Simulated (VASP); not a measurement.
Wanted: the native input for a VASP 6.6.1 run.

| Quantity | Value |
| --- | --- |
| Task | single point |
| Functional | PBE |
| Potentials or basis | VASP PAW PBE potentials, release 64 (Al, P) |
| Cutoff | 520 eV |
| k mesh | 6 × 6 × 4 |
| Occupations | fermi-dirac, width 0.02 eV |
| Spin | no spin polarisation |
| Dipole correction | no |
| Further INCAR settings | ALGO = Fast; EDIFF = 1e-07; NBANDS = 16 |

The structure of AlP lies in POSCAR:

```
AlP
1.0
    4.0487832401      0.0000000000      0.0000000000
   -2.0243916201      3.5063491404      0.0000000000
    0.0000000000      0.0000000000      5.5300300993
Al P
2 2
Direct
    0.3333333333      0.6666666667      0.2500000000
    0.6666666667      0.3333333333      0.7500000000
    0.6666666667      0.3333333333      0.2500000000
    0.3333333333      0.6666666667      0.7500000000
```

The cell was built by a generator and needn't be a form met in nature.

One way to write it, as run:

INCAR

```
PREC = Accurate ; ENCUT = 520
EDIFF = 1E-7 ; ISMEAR = -1
SIGMA = 0.02 ; LREAL = F
LASPH = T ; NELM = 100
ALGO = Fast ; ISIF = 2
LWAVE = F ; LCHARG = T
GGA = PE ; LELF = T
LVHAR = T ; NBANDS = 16
```

KPOINTS

```
Automatic mesh
0
Gamma
  6 6 4
```

Potentials or basis: VASP PAW PBE potentials, release 64 (Al, P).

Command:

```console
$ cat potpaw_PBE.64/Al/POTCAR potpaw_PBE.64/P/POTCAR > POTCAR
$ mpirun -np 1 vasp_std > vasp.out
```

It gave:

* Pressure: 1.4 GPa
* Band gap on the k mesh: none (metal or under the smearing width)

Wall time 43 s on 1 thread of Intel(R) Xeon(R) Platinum 8175M CPU @ 2.50GHz (Skylake/Cascade Lake), on a shared host, peak memory 0.18 GiB.
